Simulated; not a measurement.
Method: DFT PBE, scalar-relativistic, plane waves, PAW. All cells share a 420 eV cutoff and Γ-centred k meshes spaced about 0.3 Å⁻¹ or finer (0.25 for metals, 2π included). No spin polarisation.

Temperature and zero-point effects are left out.

Compare these two cells of Sn₄AsSe, each relaxed at this level.

A.

```xyz
6
Lattice="2.5988 -5.5404 0.0000 2.5988 5.5404 0.0000 0.0000 0.0000 5.3048" Properties=species:S:1:pos:R:3 pbc="T T T"
Sn    2.5988   -1.6122    0.0000
Sn    2.5988    3.9012    2.6524
Sn    2.5988   -3.9012    2.6524
Sn    2.5988    1.6122    0.0000
As    0.0000    0.0000    0.0000
Se    2.5988    0.0000    2.6524
```

B.

```xyz
6
Lattice="4.3178 0.0000 0.0000 0.0000 4.3178 0.0000 0.0000 0.0000 8.6738" Properties=species:S:1:pos:R:3 pbc="T T T"
Sn    0.0000    2.1589    8.5657
Sn    0.0000    0.0000    3.1066
Sn    2.1589    0.0000    8.5657
Sn    2.1589    2.1589    5.6693
As    0.0000    0.0000    5.9920
Se    2.1589    2.1589    2.7958
```

Problem. Which is lower in energy, and by how much?

Solution. B is lower, by 29 meV/atom. A has space group Cmmm (No. 65), 25.5 Å³/atom and no gap on its mesh; B has space group P4mm (No. 99), 27.0 Å³/atom and no gap. Counting As or Se atoms around Sn (for each partner element, those within 1.25 times its shortest distance or 1.15 times the sum of covalent radii, where it is the nearest in units of that sum or under 1.3; the shortest distance is added where it is long for a bond; a slash parts the counts of unlike sites), A has Sn 4 from 3.1 Å and B has Sn 2 from 3.4 Å/5. The lower one is the more open, so pressure narrows the difference. In A, around Sn on its first site lie 2 As at 3.06 Å, 2 Se at 3.10 Å, 1 Sn at 3.22 Å, 4 Sn at 3.48–3.50 Å, 4 Sn at 3.71 Å and 1 As at 3.93 Å; As is surrounded by 8 Sn at 3.06–3.12 Å, 4 Se at 3.71 Å and 2 Sn at 3.93 Å; Se has 8 Sn at 3.07–3.10 Å, 4 As at 3.71 Å and 2 Sn at 3.90 Å; 1 more site not described. In B, Sn on a site of symmetry 2mm has 4 Sn at 3.05 Å, 2 As at 3.36 Å, 2 Sn at 3.61 Å, 2 Se at 3.62 Å and 2 Sn at 3.87 Å; As is surrounded by 1 Sn at 2.89 Å, 4 Sn at 3.07 Å and 4 Sn at 3.36 Å; Se is surrounded by 1 Sn at 2.87 Å, 4 Sn at 3.07 Å and 4 Sn at 3.62 Å; 2 more sites not described. Both come from trial cells of a structure search, whose lowest cell (Pm, 28.1 Å³/atom) lies 82 meV/atom below the lower of the two.

The k mesh leaves some 4 meV/atom of noise in the energy of each metallic cell. In Cmmm, P4mm an odd number of electrons in the primitive cell allows no gap without spin; a larger cell or a magnetic state could open one. Cells relaxed within their symmetry can be saddle points. Some candidate types were left out of the draw beforehand, so a known form may be missing.

Time and hardware: 3 of the runs behind this (PBE cell relaxation; inputs of 6 atoms) took 2.1 to 4.4 min of wall time each, on 1 to 4 threads of Arm Neoverse V2. Launch command of the longest: `dft run input.yaml --threads 1 --pin off --max-ram 2560MiB --backend cpu --events-out ev --progress --plain --runs-dir out`. The hosts were shared, so the times are rough. The program was a development build.
